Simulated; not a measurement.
# Ti4AlN3 under strain: Electrostatic potentials at the N nuclei

Cell: a COD entry, relaxed with PBE at fixed cell and then changed (z stretched by 2 %, ions relaxed).

```
CELL_PARAMETERS angstrom
2.99100 0.00000 0.00000
-1.49550 2.59028 0.00000
0.00000 0.00000 23.86392
ATOMIC_POSITIONS crystal
Ti 0.00000 0.00000 0.15335
Ti 0.00000 0.00000 0.65335
Ti 0.00000 0.00000 0.34665
Ti 0.00000 0.00000 0.84665
Ti 0.33333 0.66667 0.05353
Ti 0.66667 0.33333 0.55353
Ti 0.33333 0.66667 0.44647
Ti 0.66667 0.33333 0.94647
Al 0.33333 0.66667 0.25000
Al 0.66667 0.33333 0.75000
N 0.00000 0.00000 0.00000
N 0.00000 0.00000 0.50000
N 0.66667 0.33333 0.10496
N 0.33333 0.66667 0.60496
N 0.66667 0.33333 0.39504
N 0.33333 0.66667 0.89504
```

Sites (sets of like atoms) are named by element and the number of their first atom in this list.

Method: Kohn–Sham DFT, PBE, plane waves and PAW, scalar-relativistic, 420 eV cutoff, Γ-centred 14×14×2 k-points, Fermi–Dirac smearing 0.05 eV.

The potential at a nucleus is that of all electrons and the other nuclei. A higher potential binds the core electrons more strongly, so differences between sites of one element are the initial-state part of core-level shifts.

**Question.** Rank the N sites by the potential at the nucleus, lowest first, and give each against the lowest.
A. atom 11: 6 Ti at 2.15 Å
B. atom 13: 6 Ti at 2.08–2.12 Å

**Answer.** A (0.00 V), B (0.21 V).

The run behind this (16 atoms in its input) took 33 s of wall time on 4 threads of Intel Xeon Platinum 8259CL (Skylake/Cascade Lake), with a peak memory of 1.1 GiB. Launch command: `dft run input.yaml --threads 4 --pin off --max-ram 8192MiB --backend cpu --events-out ev --progress --plain --runs-dir out`. The host was shared, so the time is rough. The program was a development build.
